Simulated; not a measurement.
All cells: G0W0@PBE, full frequency by contour deformation, hard PAW set made for 700 eV, band sums completed; response cutoff 200 eV, empty bands to 110 eV before completion, primitive cells on a 4×4×4 mesh, no spin-orbit coupling. Band edges are those of the mesh. The build that completes the sums treats q → 0 its own way. The mesh is coarse, the sums aren't at the basis limit and many cells are compressed or hypothetical, so the values aren't those of the ambient crystals.

Q: Order these cells by the electronic dielectric constant on this mesh, smallest first.
A.
```
Tl Cl
1.0
     3.80000    0.00000    0.00000
     0.00000    3.80000    0.00000
     0.00000    0.00000    3.80000
Tl Cl
1 1
Direct
  0.00000 0.00000 0.00000
  0.50000 0.50000 0.50000
```
B.
```yaml
crystal:
  lattice:
    - [0.00000, 2.93000, 2.93000]
    - [2.93000, 0.00000, 2.93000]
    - [2.93000, 2.93000, 0.00000]
  atoms:
    - { symbol: Bi, position: [0.00000, 0.00000, 0.00000] }
    - { symbol: F, position: [0.25000, 0.25000, 0.25000] }
    - { symbol: F, position: [0.50000, 0.50000, 0.50000] }
    - { symbol: F, position: [0.75000, 0.75000, 0.75000] }
```
C.
```
Li Br
1.0
     0.00000    2.72000    2.72000
     2.72000    0.00000    2.72000
     2.72000    2.72000    0.00000
Li Br
1 1
Direct
  0.00000 0.00000 0.00000
  0.50000 0.50000 0.50000
```

A: C (3.4), B (4.6), A (5.8).

This ran on a trial build of the method. Model cells at fixed atoms, which needn't be the relaxed known crystals. Coarse meshes can put the dielectric constant off by a tenth and more.
